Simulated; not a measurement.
Method: DFT PBE, scalar-relativistic, plane waves, PAW. All cells share a 420 eV cutoff and Γ-centred k meshes spaced about 0.3 Å⁻¹ or finer (0.25 for metals, 2π included). Collinear spin where magnetic atoms keep a moment.

Relaxed structures of Cu3RhN4, with energies over the first row. Coordination counts N atoms around Cu and Rh (those within 1.25 times the shortest such distance or 1.15 times the sum of covalent radii; a plus sign parts nearer from farther groups; the shortest distance is added where it is long for a bond; a slash parts the counts of unlike sites).

```json
{"#": "1", "form": "Immm", "sites": "Cu 4i, 2c; Rh 2b; N 8n", "V (Å³/atom)": "13.4", "coordination": "Cu 4/4+4 from 2.7 Å, Rh 4", "ΔE (meV/atom)": "0", "moments": "no moments"}
{"#": "2", "form": "P-4m2", "sites": "Cu 2g, 1c; Rh 1a; N 4j", "V (Å³/atom)": "22.7", "coordination": "Cu 2+2 from 3.5 Å/8+8 from 4.2 Å, Rh 4", "ΔE (meV/atom)": "13", "moments": "no moments"}
{"#": "3", "form": "P6/mmm", "sites": "Cu 2c, 1b; Rh 1a; N 4h", "V (Å³/atom)": "13.9", "coordination": "Cu 2/12 from 3.0 Å, Rh 12+12 from 3.5 Å", "ΔE (meV/atom)": "113", "moments": "ferromagnetic moments up to 0.5 μB"}
```

A further structure, relaxed alike (no moments):

```yaml
crystal:
  lattice:
    - [4.50138, 0.00000, 0.00000]
    - [0.00000, 4.50138, 0.00000]
    - [0.00000, 0.00000, 4.50138]
  atoms:
    - { symbol: Cu, position: [0.50000, 0.50000, 0.00000] }
    - { symbol: Cu, position: [0.50000, 0.00000, 0.50000] }
    - { symbol: Cu, position: [0.00000, 0.50000, 0.50000] }
    - { symbol: Rh, position: [0.00000, 0.00000, 0.00000] }
    - { symbol: N, position: [0.75805, 0.75805, 0.24195] }
    - { symbol: N, position: [0.75805, 0.24195, 0.75805] }
    - { symbol: N, position: [0.24195, 0.75805, 0.75805] }
    - { symbol: N, position: [0.24195, 0.24195, 0.24195] }
```

**Question.** Where does it fall in the ranking, and at what energy?

**Answer.** It falls between rows 2 and 3, 25 meV/atom above row 1, with space group P-43m (No. 215) and 11.4 Å³/atom. Counting N atoms around Cu and Rh, this cell has Cu 4, Rh 4 and row 1 has Cu 4/4+4 from 2.7 Å, Rh 4. Row 1 holds N–N pairs (shortest 1.21 Å); in this cell the shortest N–N distance is 3.08 Å. Cu is surrounded by 4 N at 1.97 Å; around Rh lie 4 N at 1.89 Å; around N lie 1 Rh at 1.89 Å and 3 Cu at 1.97 Å.

Even the lowest cell shown lies +0.76 eV/atom against the elements' standard structures at this level. For metals, differences of a few meV/atom aren't resolved. Weakly bound directions are ill-defined at this level, which has no dispersion term (P-4m2), and this can change margins and order among such cells. The magnetic state reached may not be the lowest. Trial moments fell under 0.15 μB along the way in P-43m; another start might hold them. Cells relaxed within their symmetry can be saddle points. Some types were kept out of the candidates beforehand, so the set may lack a known form.

Run times: 5 of the runs behind this (PBE cell relaxation; inputs of 8 atoms) took 67 s to 8.4 min of wall time each (median 4.4 min), on one thread of Arm Neoverse V1. Launch command: `dft run input.yaml --threads 1 --pin off --max-ram 2560MiB --backend cpu --events-out ev --progress --plain --runs-dir out`. The hosts were shared, and the program was a development build.
